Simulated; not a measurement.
**LuP (rocksalt type): a single-point run**

Aim: a sound single-point run of LuP (rocksalt type). The structure is shown as the input types it.

Computed with an electronic-structure code (DFT, PBE, PAW with the program's default frozen-core files, scalar-relativistic, unless a step's input says otherwise).

1 further run of the same task is left out (it didn't finish).

### Step 1. The starting structure

The structure is cubic, space group Fm-3m (No. 225). The conventional cell has a = 5.633 Å, b = 5.633 Å, c = 5.633 Å, α = 90.00°, β = 90.00°, γ = 90.00°. Around Lu (site symmetry m-3m) lie 6 P at 2.82 Å. P (site symmetry m-3m) has 6 Lu at 2.82 Å as nearest neighbours.

Structure file:

```cif
data_structure
_symmetry_space_group_name_H-M 'P 1'
_symmetry_Int_Tables_number 1
_cell_length_a 3.9833
_cell_length_b 3.9833
_cell_length_c 3.9833
_cell_angle_alpha 60.000
_cell_angle_beta 60.000
_cell_angle_gamma 60.000
_cell_volume 44.69
loop_
_atom_site_label
_atom_site_type_symbol
_atom_site_fract_x
_atom_site_fract_y
_atom_site_fract_z
_atom_site_occupancy
Lu1 Lu 0.00000 0.00000 0.00000 1
P1 P 0.50000 0.50000 0.50000 1
```

### Step 2. The calculation

input.yaml reads:

```yaml
crystal:
  lattice:
    - [0.0, 2.8166518782, 2.8166518782]
    - [2.8166518782, 0.0, 2.8166518782]
    - [2.8166518782, 2.8166518782, 0.0]
  atoms:
    - { symbol: Lu, position: [0.0, 0.0, 0.0] }
    - { symbol: P, position: [0.5, 0.5, 0.5] }
kpoints:
  mp_grid: { grid: [12, 12, 12] }
scf:
  occupations: { method: fixed }
  max_iter: 100
hamiltonian:
  xc: pbe
  pseudopotentials: { kind: paw }
output:
  forces: true
  stress: true
  eigenvalues: true
  efg: { contact_densities: true }
```

Command:

```
$ dft run input.yaml --threads 1 --pin off --max-ram 2048MiB --backend cpu --events-out ev --progress --plain --runs-dir out
```

Q: Will this input give a usable result? If not, why, and what should change?

The run converged and reported no error, with warnings (band overlap at count, gradients without spin orbit, metallic iterate). Convergence says nothing about whether the input makes sense.

The suspect setting: scf.occupations.method is fixed; scf.occupations.width is missing. What could go wrong: fixed occupations where they can't hold. It still converged here, which does not make the setting sound.

The test: set scf.occupations.method to fermi_dirac and scf.occupations.width to 0.05.

Of two timed runs behind this (inputs of 2 atoms), the shorter needed 3.3 s of wall time and the longer 3.5 s, on one thread of AMD EPYC 9R14 (Zen 4). The hosts were shared, so the times are rough. The program was a development build.
